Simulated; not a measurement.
**Stability checks on a candidate for Al6NiPd5**

The cell was found from a structure generator's guess, not taken from experiment.

These are results of an electronic-structure code, DFT PBE, scalar-relativistic, plane waves, PAW, not measurements. Plane waves to 420 eV, a 10×10×4 mesh through Γ for the 12-atom cell and 0.10 eV Gaussian smearing; no spin polarisation.

```cif
data_structure
_symmetry_space_group_name_H-M 'P4/mmm'
_symmetry_Int_Tables_number 123
_cell_length_a 4.2973
_cell_length_b 4.2973
_cell_length_c 9.2150
_cell_angle_alpha 90.000
_cell_angle_beta 90.000
_cell_angle_gamma 90.000
_cell_volume 170.17
loop_
_atom_site_label
_atom_site_type_symbol
_atom_site_symmetry_multiplicity
_atom_site_Wyckoff_symbol
_atom_site_fract_x
_atom_site_fract_y
_atom_site_fract_z
_atom_site_occupancy
Al1 Al 4 i 0.00000 0.50000 0.65923 1
Al2 Al 2 f 0.00000 0.50000 0.00000 1
Ni1 Ni 1 d 0.50000 0.50000 0.50000 1
Pd1 Pd 2 g 0.00000 0.00000 0.83236 1
Pd2 Pd 1 b 0.00000 0.00000 0.50000 1
Pd3 Pd 2 h 0.50000 0.50000 0.82768 1
```

Energies over the elements count from the elements' standard structures at the same level, with no fitted energy shifts.

Task: These tests were run: energy against the elements; random kick, then relaxation without symmetry; phonons on a 2×2×1 q mesh; elastic tensor. What do they show?

Result:

```tsv
test	result
energy against the elements	−0.81 eV/atom
random kick, then relaxation without symmetry	returns
phonons on a 2×2×1 q mesh	no imaginary mode on the mesh
elastic tensor	least eigenvalue 26 GPa
```

It fails none of these tests. Other phases of the system weren't compared here, so this isn't yet thermodynamic stability.

Trial moments died out on the coarse mesh, so the last step has no spin; another magnetic start might hold. The kick test ran on a coarse mesh. The run for the phonons used a 10×10×4 k mesh and Fermi–Dirac smearing of 0.15 eV. The run for the elastic tensor used a 10×10×4 k mesh and Fermi–Dirac smearing of 0.15 eV.

Wall times, where recorded: PBE single point (12 atoms), 27 s; PBE cell relaxation (3 runs, 12 atoms), 2 to 3 min each; PBE elastic-constant run (12 atoms), 28 min; PBE phonon run, 70 min. They ran on 4 threads of AMD EPYC (Zen 3). Launch command: `dft run input.yaml --threads 4 --pin off --max-ram 8192MiB --backend cpu --events-out ev --progress --plain --runs-dir out`. This isn't a like-for-like benchmark. The hosts were shared, so the times are rough. The program was a development build.
